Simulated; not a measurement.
**Is this In2GaAs3 stable against decomposition?**

Level of theory: DFT PBE, scalar-relativistic, plane waves, PAW. All cells share a 420 eV cutoff and Γ-centred k meshes spaced about 0.3 Å⁻¹ or finer (0.25 for metals, 2π included). No spin polarisation.

Energies over the elements count from the elements' standard structures at the same level, with no fitted energy shifts.

Temperature and zero-point effects are left out. For metals, differences of a few meV/atom aren't resolved. The reference form of As is held partly by dispersion forces, which this level lacks.

The competitors are the elements and 8 reference phases of this chemical system (from databases or known types: Ga3As, GaAs, In2GaAs3, In3As, In3Ga, InAs, InGa, InGaAs2), relaxed at the same level; other known phases may be missing.

The candidate was reached from: a cell proposed by chemical analogy.

```xyz
6
Lattice="-2.1315 6.4006 3.0258 2.1315 -6.4006 3.0258 2.1315 6.4006 -3.0258" Properties=species:S:1:pos:R:3 pbc="T T T"
In    0.0000    8.5001    0.0004
In    0.0000    4.3012    0.0004
Ga    0.0000    0.0000    6.0419
As    2.1315    4.3590    1.5914
As    0.0000    2.0416    4.6173
As    2.1315    0.0000    1.3650
```

Task: Into what would it decompose?

Result: Its formation energy is -0.269 eV/atom. The lowest competing mixture at this composition is this:

```tsv
phase	space group	source	share of atoms	ΔE_f (eV/atom)
GaAs	F-43m (No. 216)	COD	0.3333	-0.352
InAs	F-43m (No. 216)	Materials Project	0.6667	-0.244
```

The mixture lies at -0.280 eV/atom, and the candidate lies 11 meV/atom above it. The candidate matches no cell in the subsets of the Crystallography Open Database and the Materials Project at hand. Such a margin is small enough for a metastable phase. Phonons aren't part of this comparison.
